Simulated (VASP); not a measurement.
# GaO2 (P2_1/c) in VASP: settings compared, part 2 of 2

VASP 6.6.1.

## Step 3: Relaxation of the atoms, PBEsol

The input, INCAR:

```
SYSTEM = GaO2
PREC = Accurate ; ENCUT = 520
EDIFF = 1E-7 ; ISMEAR = 0
SIGMA = 0.05 ; LREAL = .FALSE.
LASPH = .TRUE. ; NELM = 100
ALGO = Normal ; ISIF = 2
LWAVE = .FALSE. ; LCHARG = .FALSE.
GGA = PS ; IBRION = 2
NSW = 60 ; EDIFFG = -0.02
```

The input, KPOINTS:

```
Automatic mesh
0
G
  7 5 5
  0 0 0
```

The input, POSCAR:

```
GaO2
1.0
    3.6179478800      0.0000000000      0.0000000000
    0.0000000000      4.7447739800      0.0000000000
   -2.9922132700      0.0000000000      4.7761080000
Ga O
2 4
Direct
    0.0000000000      0.5000000000      0.5000000000
    0.0000000000      0.0000000000      0.0000000000
    0.2501110700      0.1994089000      0.7974136500
    0.7498889300      0.6994089000      0.7025863500
    0.2501110700      0.3005911000      0.2974136500
    0.7498889300      0.8005911000      0.2025863500
```

Potentials or basis: VASP PAW PBE potentials, release 64 (Ga_d, O).

The run is started by

```console
cat potpaw_PBE.64/Ga_d/POTCAR potpaw_PBE.64/O/POTCAR > POTCAR
mpirun -np 1 vasp_std > vasp.out
```

OUTCAR:

```text
SYSTEM = GaO2
   PREC = Accurate
   ENCUT = 520
   EDIFF = 1E-7
   ISMEAR = 0
   LREAL = .FALSE.
   LASPH = .TRUE.
   NELM = 100
   ISIF = 2
   GGA = PS
   IBRION = 2
   NSW = 60
   EDIFFG = -0.02

 ion  position               nearest neighbor table
   1  0.000  0.500  0.500-   3 2.01   6 2.01   5 2.03   4 2.03
   2  0.000  0.000  0.000-   4 2.01   5 2.01   3 2.03   6 2.03
   3  0.250  0.199  0.797-   1 2.01   2 2.03
   4  0.750  0.699  0.703-   2 2.01   1 2.03
   5  0.250  0.301  0.297-   2 2.01   1 2.03
   6  0.750  0.801  0.203-   1 2.01   2 2.03

  LATTYP: Found a simple monoclinic cell.
 ALAT       =     3.6179478800
 B/A-ratio  =     1.3114544867
 C/A-ratio  =     1.3313965817
 COS(beta)  =    -0.1299033746

  Lattice vectors:

 A1 = (   3.6179478800,   0.0000000000,   0.0000000000)
 A2 = (   0.0000000000,  -4.7447739800,   0.0000000000)
 A3 = (  -0.6257346100,   0.0000000000,  -4.7761080000)

Analysis of symmetry for initial positions (statically):
=====================================================================
 Subroutine PRICEL returns:
 Original cell was already a primitive cell.

 Routine SETGRP: Setting up the symmetry group for a
 simple monoclinic supercell.

 Subroutine GETGRP returns: Found  4 space group operations
 (whereof  2 operations were pure point group operations)
 out of a pool of  4 trial point group operations.

The static configuration has the point symmetry S_2 .
 The point group associated with its full space group is C_2h.

Analysis of symmetry for dynamics (positions and initial velocities):
=====================================================================
 Subroutine PRICEL returns:
 Original cell was already a primitive cell.

 Routine SETGRP: Setting up the symmetry group for a
 simple monoclinic supercell.
[... 154 lines left out ...]

 number of electron      49.9999984 magnetization

 Free energy of the ion-electron system (eV)
  ---------------------------------------------------
  ext. energy  EPLUGINS =         0.00000000
  ---------------------------------------------------
  free energy    TOTEN  =       -32.08683733 eV

  energy without entropy =      -32.07190305  energy(sigma->0) =      -32.07937019

------------------------ aborting loop because EDIFF is reached ----------------------------------------

  FORCE on cell =-STRESS in cart. coord.  units (eV):
  Direction    XX          YY          ZZ          XY          YZ          ZX
  --------------------------------------------------------------------------------------
  -------------------------------------------------------------------------------------
  Total      -14.8589300    -10.1688566    -10.3101584      0.0000000      0.0000000      1.9160463
  in kB     -290.3662558   -198.7150368   -201.4762901      0.0000000      0.0000000     37.4424809
  external PRESSURE =    -230.1858609 kB  Pullay stress =       0.0000000 kB
[... 101 lines left out ...]
  FREE ENERGIE OF THE ION-ELECTRON SYSTEM (eV)
  ---------------------------------------------------
  free  energy   TOTEN  =       -32.1243065817 eV

  energy  without entropy=      -32.1100701488  energy(sigma->0) =      -32.11718837

[... ionic steps 4 to 7 ...]

--------------------------------------- Ionic step        8  -------------------------------------------

 number of electron      49.9999973 magnetization

------------------------ aborting loop because EDIFF is reached ----------------------------------------
[... 75 lines left out ...]
--------------------------------------- Ionic step       10  -------------------------------------------

 number of electron      49.9999978 magnetization

 Free energy of the ion-electron system (eV)
  ---------------------------------------------------
  ext. energy  EPLUGINS =         0.00000000
  ---------------------------------------------------
  free energy    TOTEN  =       -32.19014739 eV

  energy without entropy =      -32.18225628  energy(sigma->0) =      -32.18620183

 E-fermi :   0.4138     XC(G=0): -10.2022

 val. band max:        0.4071242568   @ k =  -0.1429   0.4000   0.4000
 cond. band min:       0.4147128668   @ k =  -0.2857   0.2000   0.4000
 fundamental gap:      0.0075886100
 Fermi energy:         0.4137847695

 k-point     1 :       0.0000    0.0000    0.0000
  band No.  band energies     occupation
      1     -17.0506      2.00000
      2     -15.8670      2.00000
      3     -15.7121      2.00000
      4     -15.5642      2.00000
      5     -12.5435      2.00000
      6     -12.5262      2.00000
[... 781 lines left out ...]
     29       8.0421      0.00000
     30       8.6238      0.00000

 [... further k-points ...]

------------------------ aborting loop because EDIFF is reached ----------------------------------------

  FORCE on cell =-STRESS in cart. coord.  units (eV):
  Direction    XX          YY          ZZ          XY          YZ          ZX
  --------------------------------------------------------------------------------------
  -------------------------------------------------------------------------------------
  Total       -9.7568113     -8.4417851     -7.9129141      0.0000000      0.0000000      2.4566968
  in kB     -190.6630397   -164.9654143   -154.6304645      0.0000000      0.0000000     48.0076194
  external PRESSURE =    -170.0863062 kB  Pullay stress =       0.0000000 kB
[... 21 lines left out ...]
  FREE ENERGIE OF THE ION-ELECTRON SYSTEM (eV)
  ---------------------------------------------------
  free  energy   TOTEN  =       -32.1901473885 eV

  energy  without entropy=      -32.1822562808  energy(sigma->0) =      -32.18620183

 reached required accuracy - stopping structural energy minimisation
```

CONTCAR:

```text
GaO2
   1.00000000000000
     3.6179478800000000    0.0000000000000000    0.0000000000000000
     0.0000000000000000    4.7447739799999997    0.0000000000000000
    -2.9922132700000001    0.0000000000000000    4.7761079999999998
  Ga              O
     2     4
Direct
     1.0000000000000000    0.5000000000000000    0.5000000000000000
     1.0000000000000000    0.0000000000000000    0.0000000000000000
     0.2032091610374749    0.2234446940438355    0.8057850399989398
     0.7967908389625251    0.7234446940438356    0.6942149600010602
     0.2032091610374749    0.2765553059561645    0.3057850399989400
     0.7967908389625251    0.7765553059561644    0.1942149600010601

  0.00000000E+00  0.00000000E+00  0.00000000E+00
  0.00000000E+00  0.00000000E+00  0.00000000E+00
  0.00000000E+00  0.00000000E+00  0.00000000E+00
  0.00000000E+00  0.00000000E+00  0.00000000E+00
  0.00000000E+00  0.00000000E+00  0.00000000E+00
  0.00000000E+00  0.00000000E+00  0.00000000E+00
```

Wall time 7.7 min (1 thread of Intel Xeon 6975P-C (Granite Rapids), shared host); peak memory 0.26 GiB.

Results:

* Free energy: -32.1901 eV
* Energy gained by relaxing: 17.2 meV/atom
* Ionic steps: 10
* Pressure after relaxing: -17.0 GPa
* Largest force after relaxing: 0.017 eV/Å
* Band gap on the k mesh: none (metal or under the smearing width)

Forces on the atoms (eV/Å):
```
Ga   0.000  0.000  0.000
Ga   0.000  0.000  0.000
O   -0.004 -0.004 -0.016
O    0.004 -0.004  0.016
O   -0.004  0.004 -0.016
O    0.004  0.004  0.016
```

Stress tensor (GPa, compression positive):
```
-19.07   0.00   4.80
  0.00 -16.50   0.00
  4.80   0.00 -15.46
```

Step by step:
```csv
step,energy change (eV),largest force (eV/Å),pressure (GPa)
1,0.0000,0.2466,-23.02
2,-0.0111,0.2212,-22.72
3,-0.0375,0.1609,-21.82
4,-0.0599,0.1734,-19.67
5,-0.0750,0.1414,-19.27
6,-0.1019,0.0344,-17.66
7,-0.1027,0.0312,-17.04
8,-0.1030,0.0211,-17.27
9,-0.1030,0.0226,-17.21
10,-0.1033,0.0167,-17.01
```

Final structure:
```
Ga O
1.0
     3.61795    0.00000    0.00000
     0.00000    4.74477    0.00000
    -2.99221    0.00000    4.77611
Ga O
2 4
Cartesian
  2.1218 2.3724 2.3881
  3.6179 0.0000 0.0000
  -1.6759 1.0602 3.8485
  0.8055 3.4326 3.3156
  -0.1798 1.3122 1.4605
  2.3016 3.6846 0.9276
```

Levels at points of the mesh, in eV from the Fermi level:
```
           k point  band 23  band 24  band 25  band 26  band 27  band 28
(0.00, 0.00, 0.00)    -0.43    -0.20     0.03     0.46     1.72     6.11
```

Caveat: the PAW data sets were made with another functional, which shifts forces and pressure a little.

## Step 4: Atomic charges, LDA

The input, INCAR:

```
PREC = Accurate
ENCUT = 520
EDIFF = 1E-6
ISMEAR = -1
SIGMA = 0.05
LREAL = False
LASPH = True
NELM = 100
ALGO = Normal
ISIF = 2
LWAVE = False
LCHARG = False
LORBIT = 10
```

The input, KPOINTS:

```
regular mesh
0
Gamma
  2 2 2
```

POSCAR is that of step 3.

Potentials or basis: VASP PAW LDA potentials, release 64 (Ga_d, O).

The run is started by

```console
cat potpaw_LDA.64/Ga_d/POTCAR potpaw_LDA.64/O/POTCAR > POTCAR
mpirun -np 1 vasp_std > vasp.out
```

Run time: 12 s. Hardware: 1 thread of Intel Xeon 6975P-C (Granite Rapids), shared host; peak memory 0.17 GiB.

These settings aren't checked as converged (typed here: k = 2 × 2 × 2): the numbers below hold their error.

Results:

```yaml
Free_energy: -34.0218 eV
Pressure: -27.1 GPa
Largest_force: 0.262 eV/Å
Band_gap_on_the_k_mesh: none (metal or under the smearing width)
Valence_electrons_inside_the_program's_atomic_spheres: Ga 11.35; O 4.82
```

Caveat: the k mesh is coarse (spacing up to 1.02 Å⁻¹), so the values aren't converged.

## Step 5: For comparison

An earlier run on the cell as given: functional PBE; potentials or basis VASP PAW PBE potentials, release 64 (Ga_d, O); cutoff 520 eV; k mesh 9 × 6 × 6; occupations fermi-dirac, width 0.05 eV; no spin polarisation.

* Pressure: -18.5 GPa
* Largest force: 0.176 eV/Å
* Band gap on the k mesh: none (metal or under the smearing width)

## Step 6: The runs side by side

```tsv
task	level	cell	k mesh	cutoff (eV)	smearing	gap on the mesh (eV)	pressure (GPa)	largest force (eV/Å)
relaxation of cell and atoms	PBE	relaxed	7 × 5 × 5	600	gaussian 0.05 eV	none	0.0	0.01
relaxation of the atoms	PBEsol	atoms relaxed	7 × 5 × 5	520	gaussian 0.05 eV	none	-17.0	0.02
single point	PBE	as given	9 × 6 × 6	520	fermi-dirac 0.05 eV	none	-18.5	0.18
```

Alike in all rows: potentials or basis VASP PAW PBE potentials, release 64 (Ga_d, O); no spin polarisation.

Caveats: the PAW data sets were made with another functional, which shifts forces and pressure a little (some runs); so large a pressure means that the cell lies far from this level's equilibrium, or that cutoff or potentials fall short (some runs).

Total energies depend on the potentials used, so only differences within one code and one set of settings carry meaning.
